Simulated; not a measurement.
Method: DFT PBE, scalar-relativistic, plane waves, PAW. Several structures of B2N from a search were relaxed, and the powder pattern of one of them was computed from 10° to 70° in 2θ (λ = 1.5406 Å).

Cu Kα1 powder pattern (kinematic, no thermal factors).
```csv
2θ (°),relative intensity
24.68,9
27.79,100
37.40,6
37.51,5
39.22,3
43.20,24
47.23,5
57.41,7
60.11,7
```

Question: Which structure gives it?
1.

```cif
data_structure
_symmetry_space_group_name_H-M 'Amm2'
_symmetry_Int_Tables_number 38
_cell_length_a 3.4719
_cell_length_b 2.4829
_cell_length_c 14.4339
_cell_angle_alpha 90.000
_cell_angle_beta 90.000
_cell_angle_gamma 90.000
_cell_volume 124.42
loop_
_atom_site_label
_atom_site_type_symbol
_atom_site_symmetry_multiplicity
_atom_site_Wyckoff_symbol
_atom_site_fract_x
_atom_site_fract_y
_atom_site_fract_z
_atom_site_occupancy
B1 B 2 a 0.00000 0.00000 0.45010 1
B2 B 2 a 0.00000 0.00000 0.10053 1
B3 B 2 a 0.00000 0.50000 0.29771 1
B4 B 2 a 0.00000 0.50000 0.18084 1
N1 N 2 a 0.00000 0.00000 0.35009 1
N2 N 2 a 0.00000 0.00000 0.00183 1
```

2.

```cif
data_structure
_symmetry_space_group_name_H-M 'P-3m1'
_symmetry_Int_Tables_number 164
_cell_length_a 2.5823
_cell_length_b 2.5823
_cell_length_c 6.8526
_cell_angle_alpha 90.000
_cell_angle_beta 90.000
_cell_angle_gamma 120.000
_cell_volume 39.57
loop_
_atom_site_label
_atom_site_type_symbol
_atom_site_symmetry_multiplicity
_atom_site_Wyckoff_symbol
_atom_site_fract_x
_atom_site_fract_y
_atom_site_fract_z
_atom_site_occupancy
B1 B 2 c 0.00000 0.00000 0.87267 1
B2 B 2 d 0.33333 0.66667 0.57244 1
N1 N 2 d 0.33333 0.66667 0.78697 1
```

3.

```cif
data_structure
_symmetry_space_group_name_H-M 'Fmmm'
_symmetry_Int_Tables_number 69
_cell_length_a 2.4943
_cell_length_b 6.4146
_cell_length_c 14.4149
_cell_angle_alpha 90.000
_cell_angle_beta 90.000
_cell_angle_gamma 90.000
_cell_volume 230.64
loop_
_atom_site_label
_atom_site_type_symbol
_atom_site_symmetry_multiplicity
_atom_site_Wyckoff_symbol
_atom_site_fract_x
_atom_site_fract_y
_atom_site_fract_z
_atom_site_occupancy
B1 B 8 i 0.50000 0.00000 0.78887 1
B2 B 8 i 0.00000 0.00000 0.94066 1
N1 N 8 i 0.50000 0.00000 0.88794 1
```

4.

```cif
data_structure
_symmetry_space_group_name_H-M 'Cmmm'
_symmetry_Int_Tables_number 65
_cell_length_a 2.4769
_cell_length_b 14.4490
_cell_length_c 3.8487
_cell_angle_alpha 90.000
_cell_angle_beta 90.000
_cell_angle_gamma 90.000
_cell_volume 137.74
loop_
_atom_site_label
_atom_site_type_symbol
_atom_site_symmetry_multiplicity
_atom_site_Wyckoff_symbol
_atom_site_fract_x
_atom_site_fract_y
_atom_site_fract_z
_atom_site_occupancy
B1 B 4 i 0.50000 0.78908 0.00000 1
B2 B 4 i 0.00000 0.94085 0.00000 1
N1 N 4 i 0.50000 0.88794 0.00000 1
```

Answer: 3. Its strongest line, at 2θ = 27.79°, has d = λ/(2 sin θ) = 3.207 Å and is the (0 2 0) reflection of the conventional Fmmm cell with a = 2.494 Å, b = 6.415 Å, c = 14.415 Å. The others have their strongest lines at 23.1° (Cmmm); 25.6° (Amm2); 42.5° (P-3m1). In energy it lies 30 meV/atom above the lowest of those shown.

These are computed cells and needn't be stable.

Time and hardware: 4 of the runs behind this (PBE cell relaxation; inputs of 6 atoms) took 11 to 82 s of wall time each, on one thread of AMD EPYC 9R45 (Zen 5). Launch command: `dft run input.yaml --threads 1 --pin off --max-ram 2560MiB --backend cpu --events-out ev --progress --plain --runs-dir out`. The hosts were shared, so the times are rough. The program was a development build.
